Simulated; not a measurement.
**Energy ranking of Li2Rh3 structures**

The calculation used an electronic-structure code, DFT PBE, scalar-relativistic, plane waves, PAW. All cells share a 420 eV cutoff and Γ-centred k meshes spaced at most about 0.3 Å⁻¹ (about 0.25 or finer for metals, 2π included). No spin polarisation.

Energies over the elements count from the elements' standard structures at the same level, with no fitted energy shifts.

Temperature and zero-point effects are left out. The comparison covers the computed candidates alone. For metals, differences of a few meV/atom aren't resolved.

Invented guesses were relaxed alike, and ends that match in structure were merged. ΔE counts from the first row. Coordination counts all near atoms (those within 1.25 times the shortest distance at each site; a plus sign parts nearer from farther groups; a slash parts the counts of unlike sites).

| # | reached from | type and space group | atoms | Å³/atom | coordination | ΔE (meV/atom) | gap on mesh (eV) |
| --- | --- | --- | --- | --- | --- | --- | --- |
| 1 | Nb3Au2 type (I4/mmm) | I4/mmm (No. 139) | 5 | 14.3 | Li 12, Rh 12 | 0 | 0.00 |
| 2 | Ti2Pd3 type (Cmcm) | Cmcm (No. 63) | 10 | 13.6 | Li 12, Rh 12 | 12 | 0.00 |
| 3 | random cell | R-3m (No. 166) | 5 | 12.8 | Li 8+6, Rh 8+6 | 22 | 0.00 |
| 4 | Sc2Se3 type (Immm) | Immm (No. 71) | 5 | 13.9 | Li 12, Rh 11/14 | 110 | 0.00 |
| 5 | Pr2O3 type (P321), changed on relaxing | P-62m (No. 189) | 5 | 15.7 | Li 9, Rh 10 | 137 | 0.00 |

The lowest: Space group I4/mmm (No. 139), tetragonal, a = 2.742 Å, c = 19.049 Å. Around Li lie 4 Rh at 2.63 Å, 4 Li at 2.74 Å and 4 Li at 3.01 Å; around Rh on a site of symmetry 4mm lie 4 Li at 2.63 Å and 8 Rh at 2.67–2.74 Å; Rh on a site of symmetry 4/mmm is surrounded by 12 Rh at 2.67–2.74 Å. Its energy over the elements is −0.06 eV/atom. Whether it is stable depends on the other phases of the system, which aren't compared here. An observed structure of this formula, if there is one, may be missing.

```cif
data_structure
_symmetry_space_group_name_H-M 'P 1'
_symmetry_Int_Tables_number 1
_cell_length_a 9.7199
_cell_length_b 9.7199
_cell_length_c 9.7199
_cell_angle_alpha 163.783
_cell_angle_beta 163.783
_cell_angle_gamma 23.012
_cell_volume 71.61
loop_
_atom_site_label
_atom_site_type_symbol
_atom_site_fract_x
_atom_site_fract_y
_atom_site_fract_z
_atom_site_occupancy
Li1 Li 0.18969 0.18969 0.00000 1
Li2 Li 0.81031 0.81031 0.00000 1
Rh1 Rh 0.40328 0.40328 0.00000 1
Rh2 Rh 0.59672 0.59672 0.00000 1
Rh3 Rh 0.00000 0.00000 0.00000 1
```

The second: Space group Cmcm (No. 63), orthorhombic, a = 12.758 Å, b = 4.766 Å, c = 4.460 Å. Li is surrounded by 3 Li at 2.51–2.64 Å and 9 Rh at 2.54–2.79 Å; Rh on a site of symmetry m2m is surrounded by 4 Rh at 2.53–2.59 Å, 2 Li at 2.60 Å and 6 Li at 2.78–2.79 Å; Rh on a site of symmetry m is surrounded by 1 Li at 2.54 Å, 7 Rh at 2.59–2.70 Å and 4 Li at 2.70–2.76 Å. Counting all near atoms, the first and the second both have Li 12, Rh 12. Cells relaxed within their symmetry can be saddle points.

```
CELL_PARAMETERS angstrom
6.37904 -2.38316 0.00000
6.37904 2.38316 0.00000
0.00000 0.00000 4.46010
ATOMIC_POSITIONS crystal
Li 0.95075 0.24562 0.75000
Li 0.04925 0.75438 0.25000
Li 0.24562 0.95075 0.25000
Li 0.75438 0.04925 0.75000
Rh 0.37544 0.62456 0.75000
Rh 0.62456 0.37544 0.25000
Rh 0.54843 0.85654 0.75000
Rh 0.45157 0.14346 0.25000
Rh 0.85654 0.54843 0.25000
Rh 0.14346 0.45157 0.75000
```

Some structure types and database cells were kept out of the candidates from the start, so a known form may be missing.
